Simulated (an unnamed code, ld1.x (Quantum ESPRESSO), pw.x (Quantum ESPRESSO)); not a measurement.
**From atom to crystal: TM potential for Re (Z = 75)**

Re, norm-conserving Troullier–Martins (Kleinman–Bylander form), made with ld1.x (Quantum ESPRESSO) 7.5 (PBE, scalar-relativistic). Core [Xe] 4f14, reference 5d5 6s1.5 6p0.5. Waves: 6p (bound): rc 3.55 bohr; 5d (bound): rc 1.50 bohr; 5f channel at 0.25 Ry: rc 2.95 bohr; 6s (bound): rc 2.40 bohr. Local part: the s channel. Core correction: none.

Atomic tests: cutoffs needed: 35 Ry and 60 Ry (the cutoffs (Ry, on a coarse ladder) from which the occupation-weighted sum of valence levels, in a spherical-Bessel basis at the reference potential, stays within 10 and 1 mRy of its value at 400 Ry); ghost test: no extra level below or beside the all-electron valence levels (p, d, f, s tested) (spherical-Bessel basis up to 400 Ry, 20 bohr box); largest excitation error: +51 meV (all-electron minus pseudo) for 5d4 6s0 6p0, out of 7 test configurations.

Crystal test: diamond Re in pw.x 7.5, no spin, 8³ k-points, Fermi–Dirac smearing 0.01 Ry, cutoffs 75/300 Ry. The reference is all-electron LAPW (unnamed code) with the same functional, mesh and smearing; V0 and B0 come from Birch–Murnaghan fits to the pressures at five volumes. Errors are pseudo minus all-electron; Δ is the rms difference of the E(V) curves that follow from these fits, minima aligned, over ±6 % about the mean V0. Mesh and smearing are coarse, so the numbers serve the comparison and aren't converged zero-temperature values; the lattice is a test structure that the element need not adopt.

All-electron: a0 = 5.652 Å (V0 = 22.57 Å³/atom), B0 = 176.6 GPa.

Q: How far does the potential miss the all-electron equation of state?

A: mean pressure error (GPa): -0.43; a0 (Å): 5.648; a0 error (%): -0.08; B0 error (%): -5.0; Δ (meV/atom): 2.4. The largest radius (3.55 bohr) exceeds half the bond length (2.31 bohr), so the spheres overlap, which is one possible source of error among others.

```tsv
V (Å³/atom)	P all-electron (GPa)	P pseudo (GPa)
21.456	9.93	8.92
22.020	4.57	3.91
22.585	-0.13	-0.50
23.150	-4.26	-4.40
23.714	-7.88	-7.83
```

Q: At the middle volume, how do free energy and pressure move when the wave cutoff is lowered (ecutrho kept at four times it)?

A:

```tsv
cutoff (Ry)	shift of F (meV/atom)	shift of P (GPa)
34	+53.2	-1.27
45	+37.0	-0.27
60	+6.6	-0.30
```

Input at the middle volume:

```
&control
  calculation='scf', prefix='x', pseudo_dir='./', outdir='./tmp', tstress=.true., disk_io='none'
/
&system
  ibrav=0, nat=2, ntyp=1, ecutwfc=75, ecutrho=300, nbnd=15,
  occupations='smearing', smearing='fd', degauss=0.01
/
&electrons
  conv_thr=1e-09, mixing_beta=0.4, electron_maxstep=70
/
ATOMIC_SPECIES
Re 1.0 Re.UPF
CELL_PARAMETERS angstrom
  0.00000000 2.82665864 2.82665864
  2.82665864 0.00000000 2.82665864
  2.82665864 2.82665864 0.00000000
ATOMIC_POSITIONS crystal
Re 0.0000 0.0000 0.0000
Re 0.2500 0.2500 0.2500
K_POINTS automatic
8 8 8 0 0 0
```

```bash
pw.x < Re.scf.in > Re.scf.out
```

Lines of the output:

```
Message from routine setup:
     using ibrav=0 with symmetry is DISCOURAGED, use correct ibrav instead
     lattice parameter (alat)  =       7.5542  a.u.
     unit-cell volume          =     304.8223 (a.u.)^3
     number of electrons       =        14.00
     number of Kohn-Sham states=           15
     kinetic-energy cutoff     =      75.0000  Ry
     charge density cutoff     =     300.0000  Ry
     scf convergence threshold =      1.0E-09
     Exchange-correlation= PBE
     number of k points=    29  Fermi-Dirac smearing, width (Ry)=  0.0100
     iteration #  1     ecut=    75.00 Ry     beta= 0.40
     total energy              =     -44.15679878 Ry
     estimated scf accuracy    <       0.09329638 Ry
     iteration #  2     ecut=    75.00 Ry     beta= 0.40
     total energy              =     -44.15055568 Ry
     estimated scf accuracy    <       0.02630162 Ry
     iteration #  3     ecut=    75.00 Ry     beta= 0.40
     total energy              =     -44.15192551 Ry
     estimated scf accuracy    <       0.00064569 Ry
     iteration #  4     ecut=    75.00 Ry     beta= 0.40
     total energy              =     -44.15209863 Ry
     estimated scf accuracy    <       0.00001391 Ry
     iteration #  5     ecut=    75.00 Ry     beta= 0.40
     total energy              =     -44.15210439 Ry
     estimated scf accuracy    <       0.00000320 Ry
     iteration #  6     ecut=    75.00 Ry     beta= 0.40
     total energy              =     -44.15210497 Ry
     estimated scf accuracy    <       0.00000012 Ry
     iteration #  7     ecut=    75.00 Ry     beta= 0.40
     total energy              =     -44.15210497 Ry
     estimated scf accuracy    <       0.00000019 Ry
     iteration #  8     ecut=    75.00 Ry     beta= 0.40
     the Fermi energy is     9.5771 ev
!    total energy              =     -44.15210500 Ry
     estimated scf accuracy    <          7.7E-10 Ry
     smearing contrib. (-TS)   =      -0.00603354 Ry
     The total energy is F=E-TS. E is the sum of the following terms:
     one-electron contribution =      10.25264277 Ry
     hartree contribution      =       5.05528535 Ry
     xc contribution           =     -10.03948397 Ry
     ewald contribution        =     -49.41451560 Ry
     convergence has been achieved in   8 iterations
          total   stress  (Ry/bohr**3)                   (kbar)     P=       -5.02
     Message from routine punch:
     Nothing written, as per user request (disk_io='none')
```

The run at the middle volume (29 k-points, 8 iterations) took about 27 s on one core of a shared host (Neoverse-V1, 32 threads, 247 GiB, load 19).
